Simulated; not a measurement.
## Formation energy of BaPtSb-type PaIrSi

Level of theory: DFT, PBEsol, scalar-relativistic, collinear spin; plane waves to 420 eV with PAW datasets, 8×8×10 k-mesh, Gaussian smearing of 0.05 eV. The datasets are the program's generated set soft_2.

The structure was built from a prototype; whether the compound forms in it isn't claimed.

The structure is hexagonal, space group P-6m2 (No. 187). The conventional cell has a = 4.272 Å, b = 4.272 Å, c = 3.445 Å, α = 90.00°, β = 90.00°, γ = 120.00°. Pa (site symmetry -6m2) has 6 Ir at 3.01 Å and 6 Si at 3.01 Å and 2 Pa at 3.45 Å as nearest neighbours. Ir (site symmetry -6m2) is surrounded by 3 Si at 2.47 Å. Si (site symmetry -6m2) has 3 Ir at 2.47 Å as nearest neighbours. (Neighbours are counted to 15 % beyond the shortest distance.)

The elements were computed in their standard states with the same datasets, cutoff and functional (metals past bismuth relaxed, though not below 94.5 % of their measured volumes, the rest of the way estimated from pressure and bulk modulus). Absolute energies hang on the potentials; compare differences alone.

Energy of the relaxed cell (3 atoms, smearing extrapolated to zero): -25890.209 eV. Elements, in eV/atom: Pa -13466.883, Ir -11799.036, Si -621.493.

Question: What is the formation energy?

Answer: [-25890.209 − (1 × -13466.883 + 1 × -11799.036 + 1 × -621.493)] / 3 = -0.93 eV/atom, or -90 kJ per mole of atoms.

The value is for 0 K, without zero-point energy. A negative value shows stability against the elements alone, not against other compounds or structures.

Scalar-relativistic only: spin–orbit splittings of the heavy atoms' levels are missing. The run wasn't fully tested for a lower electronic state. The starting moments died out; a magnetic state reached from other starts isn't excluded.

Time and hardware: 5 of the runs behind this (inputs of 3 atoms) took 16 to 23 s of wall time each (median 18 s), on 4 threads of Arm Neoverse V2. Launch command: `dft run input.yaml --threads 4 --pin off --max-ram 4096MiB --backend cpu --events-out ev --progress --plain --runs-dir out`. The hosts were shared with other jobs. The program was a development build.
